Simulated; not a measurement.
**Kick test of a cell of CaF₂**

The cell was reached from a generator's guess, though it ends in a space group that the part of the Crystallography Open Database at hand lists for this formula.

All numbers below come from an electronic-structure code, DFT PBE, scalar-relativistic, plane waves, PAW. Settings: cutoff 420 eV, Γ-centred mesh 8×8×8 on the computed 3-atom cell, Gaussian smearing of 0.02 eV; no spin polarisation.

The cell below (3 atoms, space group Fm-3m (No. 225)) is relaxed within its symmetry.

```
Ca F
1.0
     0.00000    2.75537    2.75537
     2.75537    0.00000    2.75537
     2.75537    2.75537    0.00000
Ca F
1 2
Cartesian
  2.7554 2.7554 2.7554
  1.3777 1.3777 1.3777
  4.1331 4.1331 4.1331
```

For the test a repeat of it with 6 atoms (edges 3.90, 3.90, 6.75 Å) was strained at random (σ = 1.5 % a component), the atoms were moved at random (σ = 0.05 Å), and all was relaxed again on a coarse 6×6×6 mesh (in the run’s order of axes) with 0.10 eV smearing, with no symmetry imposed.

Q: Is the structure stable against such a distortion?

A: It returns, within 1 meV/atom of the unmoved cell on that mesh and with the same symmetry when read at 0.1 Å (P-1 at 0.01 Å, so small strains and shifts remain). No instability shows in this cell; modes of other wave vectors, which need another repeat, aren't tested.

Wall-clock times, where recorded: PBE single point (6 atoms), 4.5 s; PBE cell relaxation (2 runs, 3 to 6 atoms), 6 s to 1.9 min each. They ran on one thread of Intel Xeon at 2.7 GHz. This isn't a like-for-like benchmark. The hosts were shared, so the times are rough. The program was a development build.
